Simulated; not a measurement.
The elements of this relaxed trial crystal are hidden behind letters.

```
lattice vectors (Å)
   4.5651    0.0000    0.0000
  -2.2825    3.9535    0.0000
   0.0000    0.0000   22.6061
fractional positions
X 0.3333 0.6667 0.3346
X 0.6667 0.3333 0.8346
Z 0.3333 0.6667 0.9997
Z 0.3333 0.6667 0.6723
Z 0.6667 0.3333 0.1723
Z 0.6667 0.3333 0.4997
Q 0.3333 0.6667 0.1259
Q 0.3333 0.6667 0.4535
Q 0.3333 0.6667 0.7989
Q 0.6667 0.3333 0.2989
Q 0.6667 0.3333 0.6259
Q 0.6667 0.3333 0.9535
```

The calculation used DFT PBE, scalar-relativistic, plane waves, PAW. The final run on the 12-atom cell used 420 eV, a Γ-centred 12×12×2 mesh, 0.02 eV smearing and no spin polarisation.

| Property | Result |
| --- | --- |
| Space group | P6_3mc (No. 186) |
| Conventional cell | a = 4.565 Å, c = 22.606 Å |
| Volume per atom | 34.00 Å³ |
| Density | 5.48 g/cm³ |
| Formation energy | −0.444 eV/atom |
| Gap on the 12×12×2 mesh of the 12-atom cell | 0.60 eV |

Energies are uncorrected and count from the elements' standard states at the same level.

Task: X is a d-block element of period 4, Z is a d-block element of period 5 and Q is a p-block element of period 5. Which elements are they?

Result: X = Zn, Z = Cd, Q = Te, so the formula is ZnCd2Te3. Density times volume gives a mean mass of 5.48 × 34.00/1.6605 = 112.2 u per atom, and this set has 112.2 u. Zn is surrounded by 4 Te at 2.69–2.76 Å; around Cd on its first site lie 4 Te at 2.84–2.85 Å; Te on its first site has 4 Cd at 2.84–2.85 Å; 3 more sites not described. Other sets within the hints have nearly the same mass, so mass alone doesn't settle it; this one was computed.

Spin–orbit coupling, which can matter for Te, is left out. Kohn–Sham gaps at this level usually fall short of measured ones. The missing spin–orbit coupling can work the other way here. Symmetry constrained the relaxation, so the result can be a saddle point.

Wall times with 12 atoms in the input, where recorded: PBE single point, 28 s; PBE cell relaxation (3 runs), 3.3 to 9.3 min each. They ran on one thread of Arm Neoverse V2. Launch command: `dft run input.yaml --threads 1 --pin off --max-ram 2560MiB --backend cpu --events-out ev --progress --plain --runs-dir out`. This isn't a like-for-like benchmark. The hosts were shared, so the times are rough. The program was a development build.
